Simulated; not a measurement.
# Polymorphs of TlHg₃S₂

Theory: DFT PBE, scalar-relativistic, plane waves, PAW. All cells share a 420 eV cutoff and Γ-centred k meshes spaced at most about 0.3 Å⁻¹ (about 0.25 or finer for metals, 2π included). No spin polarisation.

The zero of energy is the elements' standard structures at the same level; no fitted shifts are applied. The references include crystalline Hg.

Temperature and zero-point effects are left out. The comparison covers the computed candidates alone. Weakly bound directions are ill-defined at this level, which has no dispersion term (P4/mmm), and this can change margins and order among such cells. Spin–orbit coupling, which can matter for Hg and Tl, is left out. In P-3m1, Pmm2, P-6m2, P4/mmm an odd number of electrons in the primitive cell allows no gap without spin; a larger cell or a magnetic state could open one. The reference form of S is held partly by dispersion forces, which this level lacks.

Invented guesses were relaxed alike, and ends that match in structure were merged. ΔE counts from the first row. Coordination counts S atoms around Hg and Tl (those within 1.25 times the shortest such distance or 1.15 times the sum of covalent radii, 1.27 where that leaves under three; a plus sign parts nearer from farther groups; the shortest distance is added where it exceeds 1.18 times the sum of covalent radii; a slash parts the counts of unlike sites). The ends were matched against large subsets of the Crystallography Open Database and the Materials Project, so a missing match doesn't prove that a structure is unreported.

```csv
#,reached from,type and space group,atoms,Å³/atom,coordination,ΔE (meV/atom),gap on mesh (eV),in databases
1,a cell proposed by chemical analogy,P-3m1 (No. 164),6,26.0,"Tl 6 from 3.2 Å, Hg 3/6 from 3.9 Å",0,0.00,no match
2,Ce2Al3Sn type (Pmm2),Pmm2 (No. 25),6,28.1,"Tl 2, Hg 2",93,0.00,no match
3,random cell,P-6m2 (No. 187),6,25.0,"Tl 2+3, Hg 3 from 3.2 Å/2+3",134,0.00,no match
4,Er2Mg3Ru type (P4/mmm),P4/mmm (No. 123),6,25.5,"Tl 8 from 3.3 Å, Hg 4 from 3.5 Å/2+8+8 from 6.0 Å",338,0.00,no match
```

The lowest: Space group P-3m1 (No. 164), trigonal, a = 4.148 Å, c = 10.467 Å. Tl has 6 S at 3.20 Å, 6 Hg at 4.08 Å and 6 Tl at 4.15 Å; around Hg on a site of symmetry 3m lie 3 S at 2.67 Å and 3 Hg at 3.07 Å; Hg on a site of symmetry -3m is surrounded by 6 Hg at 3.07 Å; S has 3 Hg at 2.67 Å and 3 Tl at 3.20 Å. Its energy over the elements is −0.07 eV/atom. It lies below the elements, which doesn't yet make it stable against other compounds or structures. An observed structure of this formula, if there is one, may be missing.

```yaml
crystal:
  lattice:
    - [4.14778, 0.00000, 0.00000]
    - [-2.07389, 3.59208, 0.00000]
    - [0.00000, 0.00000, 10.46671]
  atoms:
    - { symbol: Tl, position: [0.00000, 0.00000, 0.00000] }
    - { symbol: Hg, position: [0.33333, 0.66667, 0.68396] }
    - { symbol: Hg, position: [0.66667, 0.33333, 0.31604] }
    - { symbol: Hg, position: [0.00000, 0.00000, 0.50000] }
    - { symbol: S, position: [0.66667, 0.33333, 0.79700] }
    - { symbol: S, position: [0.33333, 0.66667, 0.20300] }
```

The second: Space group Pmm2 (No. 25), orthorhombic, a = 3.891 Å, b = 6.570 Å, c = 6.607 Å. Around Tl lie 2 S at 2.76 Å and 1 Hg at 2.88 Å; Hg on its first site has 2 S at 2.70 Å and 1 Hg at 2.75 Å; Hg on its second site is surrounded by 1 Hg at 2.75 Å and 2 S at 2.78 Å; S on its first site has 2 Hg at 2.62 Å and 2 Tl at 2.76 Å; 2 more sites not described. Counting S atoms around Hg and Tl, the first has Tl 6 from 3.2 Å, Hg 3/6 from 3.9 Å and the second has Tl 2, Hg 2. Cells relaxed within their symmetry can be saddle points. Some candidate types were left out of the draw beforehand, so a known form may be missing.
